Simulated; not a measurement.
The cell of CdO is invented: 5-connected net, two elements alternating (P6_3/mmc, No. 194). The dimensions are guesses.

```cif
data_structure
_symmetry_space_group_name_H-M 'P6_3/mmc'
_symmetry_Int_Tables_number 194
_cell_length_a 3.5267
_cell_length_b 3.5267
_cell_length_c 4.0756
_cell_angle_alpha 90.000
_cell_angle_beta 90.000
_cell_angle_gamma 120.000
_cell_volume 43.90
loop_
_atom_site_label
_atom_site_type_symbol
_atom_site_symmetry_multiplicity
_atom_site_Wyckoff_symbol
_atom_site_fract_x
_atom_site_fract_y
_atom_site_fract_z
_atom_site_occupancy
Cd1 Cd 2 c 0.33333 0.66667 0.25000 1
O1 O 2 d 0.66667 0.33333 0.25000 1
```

Computed with DFT PBE, scalar-relativistic, plane waves, PAW. Cutoff 420 eV, Gaussian smearing, Γ-centred meshes. Cell and atoms relax first on a coarse mesh and then on a finer one. In between, the cell is made exact in the group found at 0.06 Å. In metals the finer mesh still leaves noise of several meV/atom or more. The steps can't lower the symmetry of their start. No spin polarisation in the relaxation; trial moments died out in a coarse test.

A guess keeps its type if space group and coordination stay and the shape of the cell changes little (axis ratios within about 15 %, angles within 6°); the volume may change.

Question: Does it keep its structure type, or change into something else?

Answer: It keeps its type. The symmetry stays P6_3/mmc (No. 194). The volume per atom grows by 45.0 %, from 11.0 to 15.9 Å³. The shortest distance goes from 2.04 Å (Cd–O) to 2.25 Å (Cd–O). The ratio c/a of the conventional cell changes by a factor of 1.07. Counting neighbours within 15 % of an atom's shortest distance, the start has Cd 5, O 5 and the end Cd 5, O 5.

The last run used a 12×12×10 mesh (in the run's order of axes) for its 4-atom cell and Gaussian smearing of 0.10 eV. A later test with randomly moved atoms came back to the same energy, though modes that don't fit the test's cell weren't probed.

Wall-clock times with 4 atoms in the input, where recorded: PBE single point (3 runs), 0.83 to 4 s each; PBE cell relaxation (2 runs), 9.2 to 28 s each. They ran on one thread of Intel Xeon 6975P-C (Granite Rapids). Launch command: `dft run input.yaml --threads 1 --pin off --max-ram 2560MiB --backend cpu --events-out ev --progress --plain --runs-dir out`. This isn't a like-for-like benchmark. The hosts were shared, and the program was a development build.
